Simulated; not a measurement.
Equation of state of tantalum, fcc

These are results of DFT, PBE, plane waves (420 eV) with PAW, scalar-relativistic, not measurements.

The cell is scaled uniformly from the relaxed one, with fractional coordinates and shape fixed. Energies are extrapolated to zero smearing, pressures are those at the given smearing. Magnetic state: spin not included.

| V (Å³/atom) | E − E₀ (meV/atom) | P (GPa) |
| --- | --- | --- |
| 16.569 | 194.7 | 30.75 |
| 17.322 | 80.5 | 18.56 |
| 18.075 | 18.6 | 8.46 |
| 18.828 | 0.0 | 0.09 |
| 19.581 | 17.2 | -6.83 |
| 20.334 | 64.1 | -12.57 |
| 21.087 | 135.5 | -17.30 |

Question: Fit a third-order Birch-Murnaghan equation.

Answer: V₀ = 18.82 Å³/atom, B₀ = 190 GPa, B₀′ = 3.7.

Run times: 7 timed runs behind this (PBE equation of state) took 1.7 to 3.3 s of wall time each (median 2.2 s), on one thread of Intel Xeon Platinum 8259CL (Skylake/Cascade Lake). Shared hosts; development build.
